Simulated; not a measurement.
A set of 12 reactions (ligand exchange), with CCSD(T)/CBS values in kJ/mol:

```
                                                                                                 reaction      ΔE
`[GeH3][GeH2][GeH2][GeH2][GeH2][GeH3]` + `O[SiH3]` → `[SiH3][O][GeH3]` + `[GeH3][GeH2][GeH2][GeH2][GeH3]`     7.4
                  `B[SiH2][SiH2][SiH3]` + `O[SiH]([SiH3])Cl` → `BO[SiH]([SiH3])Cl` + `[SiH3][SiH2][SiH3]`  -146.9
                                                    `[Li][c]1ccccc1` + `CNC` → `[Li][N](C)C` + `c1ccccc1`   -65.3
                              `[GeH3][Se][GeH3]` + `N[SiH](F)Cl` → `F[SiH](Cl)[NH][GeH3]` + `[GeH3][SeH]`    52.2
                                      `C[O][Ge]([CH3])([OH])[Cl]` + H–F → `C[O][Ge]([OH])([F])[Cl]` + CH₄   -54.0
                                 `[CH3][AlH][CH2][GeH3]` + `OC[TeH]` → `OC[Te][GeH3]` + `[CH3][AlH][CH3]`   -65.0
                                                     `[BH2][SnH2][SiH3]` + HCl → `[SiH3][SnH2][Cl]` + BH₃   -95.1
                                    `F[Si](F)(F)[SnH3]` + `[AlH2][SH]` → `[AlH2][S][SnH3]` + `F[SiH](F)F`   -60.7
                                                         `[CH3][Zn][CH2]O` + H₂S → `O[CH2][Zn][SH]` + CH₄  -124.3
                                                    `[OH][GeH]([F])[F]` + HCl → `[F][GeH]([F])[Cl]` + H₂O   -24.8
                                                             `B[SiH2]C(=N)O` + HCl → `B[SiH2]Cl` + `N=CO`  -119.0
                               `[BH2][GeH2][O][SiH2]F` + `CC(=O)O` → `CC(=O)O[SiH2]F` + `[BH2][GeH2][OH]`    30.1
```

Computed with an electronic-structure code on PBE0-D4/def2-TZVP structures; ΔE is electronic, products minus reactants. CBS: MP2 limit from def2 TZ/QZ plus the TZ coupled-cluster correction, frozen cores. This one scheme is used for every species. Functionals use def2-TZVPP. B3LYP here is the variant with VWN-RPA as its local correlation; programs differ in this. def2 core potentials past Kr. For Ge, Li, Se, Sn, Te outer-core shells are correlated without core-valence functions, which leaves a few kJ/mol of doubt a bond. Scalar relativity is left out up to krypton. Each species was taken in one conformer, which may not be the lowest.

**Question.** Give the mean, mean absolute and largest difference (level minus CCSD(T)/CBS, kJ/mol) for: PBE-D4, r2SCAN-D4, PBE0-D4, B3LYP-D4, ωB97X-V, PBE, PBE0, B3LYP, HF/def2-TZVPP, MP2/def2-TZVPP, CCSD/def2-TZVPP, HF/def2-QZVPP, MP2/def2-QZVPP, CCSD/CBS(def2). (Best estimate.)

**Answer.** Computed: 
```json
{"level": "PBE-D4", "mean": "3.5", "mean absolute": "7.3", "largest": "18.8"}
{"level": "r2SCAN-D4", "mean": "-1.6", "mean absolute": "4.1", "largest": "-14.8"}
{"level": "PBE0-D4", "mean": "1.7", "mean absolute": "4.9", "largest": "12.2"}
{"level": "B3LYP-D4", "mean": "-2.0", "mean absolute": "4.5", "largest": "-11.2"}
{"level": "ωB97X-V", "mean": "-1.6", "mean absolute": "3.9", "largest": "-13.1"}
{"level": "PBE", "mean": "2.5", "mean absolute": "6.8", "largest": "19.9"}
{"level": "PBE0", "mean": "0.7", "mean absolute": "4.9", "largest": "13.1"}
{"level": "B3LYP", "mean": "-3.6", "mean absolute": "6.5", "largest": "-18.4"}
{"level": "HF/def2-TZVPP", "mean": "-12.0", "mean absolute": "15.5", "largest": "-35.1"}
{"level": "MP2/def2-TZVPP", "mean": "-0.8", "mean absolute": "2.4", "largest": "-6.1"}
{"level": "CCSD/def2-TZVPP", "mean": "0.3", "mean absolute": "4.4", "largest": "-8.6"}
{"level": "HF/def2-QZVPP", "mean": "-13.0", "mean absolute": "16.3", "largest": "-38.5"}
{"level": "MP2/def2-QZVPP", "mean": "-1.9", "mean absolute": "2.6", "largest": "-7.6"}
{"level": "CCSD/CBS(def2)", "mean": "-1.0", "mean absolute": "1.5", "largest": "-3.4"}
```

The largest T1 diagnostic in the set is 0.015, for `CC(=O)O` (customary mark 0.02).

CCSD(T)/CBS is a level of theory with its own doubt, and the functionals carry their triple-zeta basis error, so these figures describe this set and don't rank the functionals.

Wall-clock times of runs on species here (2 to 20 atoms): PBE-D4/def2-TZVPP single point (45 runs), 0.2 to 9 s each on 2 to 11 threads, plus one NVIDIA H100 GPU for 3 of the runs; B3LYP-D4/def2-TZVPP single point (45 runs), 0.25 to 13 s each on 2 to 11 threads, plus one NVIDIA H100 GPU for 3 of the runs; CCSD(T)/def2-QZVPP single point (8 runs), 0.75 s to 9.2 min each on 2 threads; wB97X-V/def2-TZVPP single point (45 runs), 0.4 to 17 s each on 2 to 11 threads, plus one NVIDIA H100 GPU for 3 of the runs; PBE0-D4/def2-TZVP relaxation (45 runs), 0.6 to 89 s each on 2 to 11 threads, plus one NVIDIA H100 GPU for 4 of the runs; PBE0-D4/def2-TZVP vibrational analysis (32 runs), 0.8 s to 4.9 min each on 2 to 4 threads. They ran on various AMD EPYC, Arm Neoverse and Intel Xeon processors (where recorded). Some hosts and some GPUs were shared, so the times are rough. The program was a development build.
